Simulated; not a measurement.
Input and command of a calculation (plane waves; scalar-relativistic PAW potentials unless the input names others):

```yaml
crystal:
  lattice:
    - [-5.608924, -5.606664, 0.002629]
    - [-0.000962, 5.604951, 5.60683]
    - [-5.588588, 5.588773, -5.589856]
  atoms:
    - { symbol: Si, position: [0.501080029, 0.00033329, 0.9983564414] }
    - { symbol: Si, position: [0.8331678548, 0.1657446945, 0.6715733577] }
    - { symbol: Si, position: [0.3341489125, 0.1618940316, 0.6715346335] }
    - { symbol: Si, position: [0.6643170436, 0.3261628117, 0.3300153368] }
    - { symbol: Si, position: [0.4962412158, 0.4963854067, 0.9949133364] }
    - { symbol: Si, position: [0.33320211, 0.6695954446, 0.6711165697] }
    - { symbol: Si, position: [0.3388213638, 0.1669429059, 0.916024156] }
    - { symbol: Si, position: [0.8293967664, 0.1636188305, 0.9162775727] }
    - { symbol: Si, position: [0.3393375572, 0.6696922974, 0.9164849053] }
    - { symbol: Si, position: [0.1744566649, 0.8367351717, 0.5869890129] }
    - { symbol: Si, position: [0.5022020253, 0.0036132016, 0.2435909321] }
    - { symbol: Si, position: [0.0024173269, 0.0005861963, 0.251102146] }
    - { symbol: Ge, position: [0.004186879, 0.0050065657, 0.0005523099] }
    - { symbol: Ge, position: [0.1673894636, 0.3287495516, 0.3369407111] }
    - { symbol: Ge, position: [0.0037758243, 0.4972828541, 0.997645562] }
    - { symbol: Ge, position: [0.8381700818, 0.6679412961, 0.6620475499] }
    - { symbol: Ge, position: [0.6685626182, 0.838265738, 0.328289587] }
    - { symbol: Ge, position: [0.17251205, 0.8389537696, 0.335366514] }
    - { symbol: Ge, position: [0.6643018929, 0.3257791971, 0.5812638894] }
    - { symbol: Ge, position: [0.1683860108, 0.3321928995, 0.5928439364] }
    - { symbol: Ge, position: [0.5029010563, 0.4965415502, 0.2457446463] }
    - { symbol: Ge, position: [0.9982133375, 0.4972546968, 0.2528674423] }
    - { symbol: Ge, position: [0.8307688604, 0.664580722, 0.9166355267] }
    - { symbol: Ge, position: [0.6645504333, 0.8363714642, 0.5842926176] }
basis:
  ecutwfc: 420
kpoints:
  mp_grid: { grid: [5, 5, 4] }
hamiltonian:
  xc: pbe
  hubbard: { sites: [{ species: Si, l: p, u_eff: -5.0 }] }
scf:
  occupations: { method: gaussian, width: 0.02 }
  max_iter: 50
output:
  forces: true
  eigenvalues: true
  stress: true
```

```bash
dft run input.yaml --threads 4 --pin off --max-ram 9216MiB --backend cpu --events-out ev --progress --plain --runs-dir out
```

Abridged log:
```
Si: projections on atomic orbitals take those of the free atom [Ne] 3s2 3p2, of charge +0.00 (hamiltonian.pseudopotentials.projection_atoms); the dataset's partial waves leave at most 6.1e-8 of an orbital's norm unspanned inside its sphere
Ge: projections on atomic orbitals take those of the free atom [Ar] 3d10 4s2 4p2, of charge +0.00 (hamiltonian.pseudopotentials.projection_atoms); the dataset's partial waves leave at most 1.2e-6 of an orbital's norm unspanned inside its sphere
Pseudopotentials: kind: paw
Pseudopotential: Si, paw, valence charge 4, recommended cutoff 420 eV (normal)
Pseudopotential: Ge, paw, valence charge 14, recommended cutoff 420 eV (normal)
Functional definition: PBE
Crystal: 24 atoms, lattice volume = 527.283 Å³
Basis set: ecut = 420 eV, 10235 PW (Γ), exchange–correlation on 108×108×144 points (8 copies of the dense FFT grid, shifted against one another)
Bands: 132, of which v1, the nominal top of the filled ones, is band 108 counted from 1 (107 counted from 0)
Symmetry: 1 space group operations
Space group: P1 (ITA 1), of the structure as read, at distance tolerance 8.1e-5 Å
k-points: 51 of 100 (time reversal used)
Initial density: superposition of atomic densities (chi_scale 0.1, normalization cell, long waves of neutral atoms under a Hubbard term (reshape's long-wave potential 0.08 eV rms, cloud 2.31 Å wide))
Initial wavefunctions: pseudopotential atomic-orbital guess
Functional: x = pbe(κ = 0.804, μ = 0.21951497), c = pbe(β = 0.06672455)
SCF iter   1: F=—  HF=-59218.898831 eV  |F-HF|=—  |Δ(HF+E_count)|=         —  Δρ=4.05e-2  dr2=9.83e0  ethr=3.10e-3  ⟨swp⟩=6.0  Hψ=25655  notcnv=0  defer=102
SCF iter   2: F=—  HF=-59214.578845 eV  |F-HF|=—  |Δ(HF+E_count)|=    4.32e0  Δρ=2.26e-2  dr2=2.55e0  ethr=3.10e-3  ⟨swp⟩=3.0  Hψ=9525  notcnv=0  defer=930
SCF iter   3: F=—  HF=-59213.853447 eV  |F-HF|=—  |Δ(HF+E_count)|=   7.25e-1  Δρ=7.72e-3  dr2=4.53e-1  ethr=1.18e-3  ⟨swp⟩=3.2  Hψ=8097  notcnv=0  defer=930
SCF iter   4: F=—  HF=-59213.766610 eV  |F-HF|=—  |Δ(HF+E_count)|=   8.68e-2  Δρ=2.04e-3  dr2=4.94e-2  ethr=2.10e-4  ⟨swp⟩=3.4  Hψ=12045  notcnv=0  defer=926
SCF iter   5: F=—  HF=-59213.763500 eV  |F-HF|=—  |Δ(HF+E_count)|=   3.11e-3  Δρ=7.81e-4  dr2=4.57e-3  ethr=2.29e-5  ⟨swp⟩=3.1  Hψ=12934  notcnv=0  defer=916
SCF iter   6: F=—  HF=-59213.768380 eV  |F-HF|=—  |Δ(HF+E_count)|=   4.88e-3  Δρ=3.27e-4  dr2=1.07e-3  ethr=2.11e-6  ⟨swp⟩=2.0  Hψ=9025  notcnv=0  defer=916
SCF iter   7: F=—  HF=-59213.769061 eV  |F-HF|=—  |Δ(HF+E_count)|=   6.81e-4  Δρ=1.10e-4  dr2=1.08e-4  ethr=4.95e-7  ⟨swp⟩=2.0  Hψ=11324  notcnv=0  defer=916
SCF iter   8: F=—  HF=-59213.769182 eV  |F-HF|=—  |Δ(HF+E_count)|=   1.21e-4  Δρ=3.08e-5  dr2=4.47e-6  ethr=5.02e-8  ⟨swp⟩=2.0  Hψ=11324  notcnv=0  defer=916
SCF iter   9: F=—  HF=-59213.769370 eV  |F-HF|=—  |Δ(HF+E_count)|=   1.89e-4  Δρ=8.18e-6  dr2=5.35e-7  ethr=2.07e-9  ⟨swp⟩=2.0  Hψ=11587  notcnv=0  defer=916
SCF iter  10: F=-59213.769371 eV  HF=-59213.769371 eV  |F-HF|=6.28e-8  |Δ(HF+E_count)|=   7.21e-7  Δρ=3.01e-6  dr2=7.26e-8  ethr=4.63e-11  ⟨swp⟩=12.5  Hψ=32912  notcnv=0
SCF 1 converged in 10 iterations: F = -59213.769371 eV  dr2 = 7.26e-8
SCF converged after 10 iterations
Free energy (F): -59213.769371 eV
Harris-Foulkes:  -59213.769371 eV  (|F-HF|=6.28e-8)
Internal energy: -59213.769371 eV  (E = F + TS)
E sigma→0 (E₀):  -59213.769371 eV
Fermi energy:    7.314191 eV
--- Forces (eV/Å), atoms counted from 1 ---
  atom   1  Si    -0.02532485    -0.00369441    -0.02254672
  atom   2  Si    -0.03056099     0.02629081    -0.05172865
  atom   3  Si    -0.01457422    -0.00136498    -0.06583051
  atom   4  Si     0.01626498    -0.02801590    -0.03764680
  atom   5  Si     0.01507128    -0.00872672    -0.02126322
  atom   6  Si    -0.03182615     0.03492478    -0.01278252
  atom   7  Si     0.00225519    -0.01421575     0.05192172
  atom   8  Si     0.06221840    -0.00599673     0.02699121
  atom   9  Si     0.00724097    -0.01692860     0.04169542
  atom  10  Si    -0.02937885     0.00876186     0.02515221
  atom  11  Si    -0.00243005    -0.00001290     0.06141728
  atom  12  Si     0.00785736     0.00812145     0.03389477
  atom  13  Ge    -0.03046718     0.00539632    -0.01914009
  atom  14  Ge     0.00880253    -0.00122228    -0.02798799
  atom  15  Ge    -0.00500550    -0.00654161    -0.01890982
  atom  16  Ge    -0.02335502    -0.00031434    -0.00804498
  atom  17  Ge    -0.01493935    -0.00148381     0.00117368
  atom  18  Ge    -0.02498299    -0.00273020    -0.00446814
  atom  19  Ge     0.02846220    -0.00565220     0.00771997
  atom  20  Ge     0.01299571     0.00702507     0.00844976
  atom  21  Ge     0.02571022    -0.00563915     0.00904544
  atom  22  Ge     0.01940214     0.00442613    -0.00251253
  atom  23  Ge     0.01824900     0.00062770     0.00596588
  atom  24  Ge     0.00819810     0.00703389     0.01935185
--- Stress (GPa, compression-positive) ---
       -0.367805      -0.072558       0.156252
       -0.072558      -0.332306      -0.083716
        0.156252      -0.083716      -0.370135
  P = ⅓ Tr σ = -0.3567 GPa (-3.567 kbar)
Occupation matrices written to <dir>
```

Question: Find the fault.

Answer: The fault is an enormous or negative U (hamiltonian.hubbard: not typed → {"sites": [{"species": "Si", "l": "p", "u_eff": -5.0}]}, the first being the value of the sound run). Setting it back cures it. The run converged all the same, with an energy at zero smearing 1.9 eV/atom below the reference's (the Hamiltonian itself differs), pressure -0.36 GPa, largest force 0.068 eV/Å, gap on the mesh 0.55 eV, so convergence alone doesn't show that an input is right. A reference run from the same start on usual settings converged with pressure 0.03 GPa, largest force 0.033 eV/Å, gap on the mesh 0.52 eV.

It took 58 s on 4 threads of Intel(R) Xeon(R) 6975P-C (Granite Rapids) (shared host), peak memory 4.7 GiB.